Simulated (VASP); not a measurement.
# HgTe: surface energy

HgTe, slab, 14 atoms in the cell. PBE; PAW potentials Hg, Te (PBE set).

Crystal: HgTe, F-43m; Vacuum (Å): 12; k-point spacing in the plane (1/Å): 0.35; Face: (1 1 0); Atomic planes: 7; Free planes on each face: all; Starting cell: bulk cell relaxed first with the same functional.

## Input

INCAR.step1:
```
PREC     = Accurate       # precision mode
ENCUT    = 350            # plane-wave cutoff, eV
EDIFF    = 1E-7           # SCF threshold, eV
ISMEAR   = 0              # smearing method
SIGMA    = 0.05           # smearing width, eV
LREAL    = False          # projectors in reciprocal space
LASPH    = True           # aspherical terms in the spheres
ALGO     = Normal         # electronic algorithm
NELM     = 120            # most SCF steps
LWAVE    = False          # write WAVECAR
LCHARG   = False          # write CHGCAR
GGA      = PE             # functional
KPAR     = 8             
```

INCAR.step2, as INCAR.step1 but for:
```
- KPAR = 8
```

INCAR.step3, as INCAR.step2 but for:
```
+ LVHAR = True
+ LVACPOTAV = True
+ LDIPOL = True
+ IDIPOL = 3
+ DIPOL = 0.5 0.5 0.5
+ IBRION = 2
+ NSW = 80
+ EDIFFG = -0.005
+ ISIF = 2
```

KPOINTS.step1:
```
Automatic mesh
0
Gamma
  4 3 23
  0 0 0
```

KPOINTS.step2:
```
Automatic mesh
0
Gamma
  4 3 1
  0 0 0
```

POSCAR.step1:
```
HgTe
1.0
    4.6957865876      0.0000000000      0.0000000000
    0.0000000000      6.6408450783      0.0000000000
    2.3478932938      3.3204225391      2.3478932938
Hg Te
1 1
Direct
    0.0000000000      0.0000000000      0.0000000000
    0.5000000000      0.7500000000      0.0000000000
```

POSCAR.step2:
```
HgTe
1.0
    4.6957865876      0.0000000000      0.0000000000
    0.0000000000      6.6408450783      0.0000000000
    0.0000000000      0.0000000000     26.0873597628
Hg Te
7 7
Direct
    0.2500000000      0.2500000000      0.2299964448
    0.7500000000      0.7500000000      0.3199976299
    0.2500000000      0.2500000000      0.4099988149
    0.7500000000      0.7500000000      0.5000000000
    0.2500000000      0.2500000000      0.5900011851
    0.7500000000      0.7500000000      0.6800023701
    0.2500000000      0.2500000000      0.7700035552
    0.7500000000      0.0000000000      0.2299964448
    0.2500000000      0.5000000000      0.3199976299
    0.7500000000      0.0000000000      0.4099988149
    0.2500000000      0.5000000000      0.5000000000
    0.7500000000      0.0000000000      0.5900011851
    0.2500000000      0.5000000000      0.6800023701
    0.7500000000      0.0000000000      0.7700035552
```

Commands (each step's output is kept before the next begins):
```
cat potpaw_PBE.64/Hg/POTCAR potpaw_PBE.64/Te/POTCAR > POTCAR
cp INCAR.step1 INCAR
cp KPOINTS.step1 KPOINTS
cp POSCAR.step1 POSCAR
mpirun -np 8 vasp_std > vasp.out
rm WAVECAR CHG
cp INCAR.step2 INCAR
cp KPOINTS.step2 KPOINTS
cp POSCAR.step2 POSCAR
mpirun -np 8 vasp_std > vasp.out
rm WAVECAR CHG
cp INCAR.step3 INCAR
mpirun -np 8 vasp_std > vasp.out
```

## Result

- Surface energy (J/m²): 0.12
- Surface energy, atoms not relaxed (J/m²): 0.35
- Work function, upper and lower face (eV): 4.79, 4.79

Work function: 4.79 eV on both faces.

Spacings from the top against the bulk: -9.7 %, +3.0 %, +0.1 %.

Limits: The face is cut as in the bulk; no reconstruction is tried; spin-orbit coupling, left out here, moves the band edges of Hg compounds by some tenths of an eV; band edges are those on the mesh, and even and odd meshes hold different points.

VASP 6.6.1 took 570 s on 8 cores (Intel Xeon 6975P-C (Granite Rapids)), a shared host.
